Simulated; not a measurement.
Method: DFT PBE, scalar-relativistic, plane waves, PAW. Cutoff 420 eV, Γ-centred meshes of about 0.25 Å⁻¹ or finer for metals and 0.3 Å⁻¹ for insulators (2π included), Gaussian smearing. No spin polarisation.

Temperature and zero-point effects are left out.

Two relaxed structures of Nb2WS2:

A.

```yaml
crystal:
  lattice:
    - [-1.66464, 1.66464, 8.50061]
    - [1.66464, -1.66464, 8.50061]
    - [1.66464, 1.66464, -8.50061]
  atoms:
    - { symbol: Nb, position: [0.40897, 0.40897, 0.00000] }
    - { symbol: Nb, position: [0.59103, 0.59103, 0.00000] }
    - { symbol: W, position: [0.00000, 0.00000, 0.00000] }
    - { symbol: S, position: [0.15248, 0.15248, 0.00000] }
    - { symbol: S, position: [0.84752, 0.84752, 0.00000] }
```

B.

```yaml
crystal:
  lattice:
    - [3.21984, 0.00000, 0.00000]
    - [-1.60992, 2.78847, 0.00000]
    - [0.00000, 0.00000, 10.89851]
  atoms:
    - { symbol: Nb, position: [0.33333, 0.66667, 0.19231] }
    - { symbol: Nb, position: [0.66667, 0.33333, 0.80769] }
    - { symbol: W, position: [0.00000, 0.00000, 0.00000] }
    - { symbol: S, position: [0.66667, 0.33333, 0.33953] }
    - { symbol: S, position: [0.33333, 0.66667, 0.66046] }
```

Question: Which would you expect to be lower, and how large is the difference?

Answer: A is lower, by 154 meV/atom. A has space group I4/mmm (No. 139), 18.8 Å³/atom and no gap on its mesh; B has space group P-3m1 (No. 164), 19.6 Å³/atom and no gap. Counting S atoms around Nb and W (those within 1.25 times the shortest such distance or 1.15 times the sum of covalent radii, 1.27 where that leaves under three; the shortest distance is added where it exceeds 1.18 times the sum of covalent radii), A has Nb 4, W 2 and B has Nb 3, W 6 from 4.1 Å. Both come from trial cells of a structure search.

Spin–orbit coupling, which can matter for W, is left out. With atoms moved at random, A came back. B had no clear such test and can be a saddle point.

Wall time of the runs, where recorded: PBE cell relaxation (2 runs, 5 atoms), 2.3 to 12 min each on one thread; PBE phonon run, 22 min on 3 threads. They ran on Arm Neoverse N1. Launch command of the longest: `dft run input.yaml --threads 3 --pin off --max-ram 7680MiB --backend cpu --events-out ev --progress --plain --runs-dir out`. This isn't a like-for-like benchmark. The hosts were shared, so the times are rough. The program was a development build.
